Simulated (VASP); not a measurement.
The system is CuMo7.

```
CELL_PARAMETERS angstrom
6.38304 0.00000 0.00000
-3.19152 5.52788 0.00000
0.00000 0.00000 5.24144
ATOMIC_POSITIONS crystal
Cu 0.00000 0.00000 0.00000
Mo 0.00071 0.50036 0.00000
Mo 0.49964 0.50036 0.00000
Mo 0.49964 0.99929 0.00000
Mo 0.16737 0.33474 0.50000
Mo 0.16737 0.83263 0.50000
Mo 0.66526 0.83263 0.50000
Mo 0.66667 0.33333 0.50000
```

The cell was built by a generator and needn't be a form met in nature.

* Program: VASP 6.6.1
* Task: relaxation of cell and atoms
* Functional: PBE
* Potentials or basis: VASP PAW PBE potentials, release 64 (Cu, Mo_sv)
* Cutoff: 520 eV
* k mesh: 3 × 3 × 3
* Occupations: gaussian, width 0.15 eV
* Spin: no spin polarisation

At the start: pressure -37.5 GPa; volume 23.12 Å³/atom.

Problem. How do energy, volume and symmetry change on relaxing?

Solution. Over 23 steps the energy falls by 1313.3 meV/atom and the volume is 15.58 Å³/atom (-32.6 %); space group P-6m2 (No. 187, to 0.05 Å).

The path:
```tsv
step	energy change (eV)	largest force (eV/Å)	pressure (GPa)	volume (Å³)
1	0.0000	0.5289	-37.53	184.94
2	541.0171	4.0727	485.88	74.54
3	-4.1275	0.5609	-26.01	162.61
4	-7.3478	0.5940	-29.30	151.32
5	259.3826	0.2449	66.58	108.45
6	-32.0200	3.7621	349.16	133.82
7	-7.6344	0.5979	-28.39	149.73
8	-8.9400	0.6078	-22.55	141.63
9	-9.4518	0.5976	-18.12	137.69
10	-9.6684	0.5944	-15.18	135.75
11	-9.7657	0.5899	-14.61	134.78
12	-10.4102	0.3583	-4.30	127.20
13	-10.4820	0.2234	-0.45	124.83
14	-10.4903	0.2239	3.42	123.75
15	-10.4872	0.2262	1.04	124.29
16	-10.4883	0.2274	1.60	124.09
17	-10.4944	0.0587	-2.21	126.05
18	-10.5036	0.1142	-0.48	125.14
19	-10.5036	0.1032	-1.49	125.28
20	-10.5036	0.1137	-0.76	125.21
21	-10.5051	0.0222	0.86	124.43
22	-10.5071	0.0379	-0.98	124.73
23	-10.5063	0.0144	0.38	124.62
```

Final structure:
```
Cu Mo
1.0
     5.47374    0.00000    0.00000
    -2.73687    4.74040    0.00000
     0.00000    0.00000    4.80273
Cu Mo
1 7
Direct
  0.00000 0.00000 0.00000
  0.00913 0.50457 0.00000
  0.49543 0.50457 0.00000
  0.49544 0.99087 0.00000
  0.16604 0.33208 0.50000
  0.16604 0.83396 0.50000
  0.66792 0.83396 0.50000
  0.66667 0.33333 0.50000
```

Caveat: the k mesh is coarse (spacing up to 0.40 Å⁻¹), so the values aren't converged; the volume moved by over 15 % at a fixed basis, so the end points are rough.

The PBE cell relaxation behind this (8 atoms in its input) took 16 min on one MPI rank of Intel Xeon 6975P-C (Granite Rapids). Launch command: `mpirun -np 1 vasp_std > vasp.out`. The host was shared with other jobs.
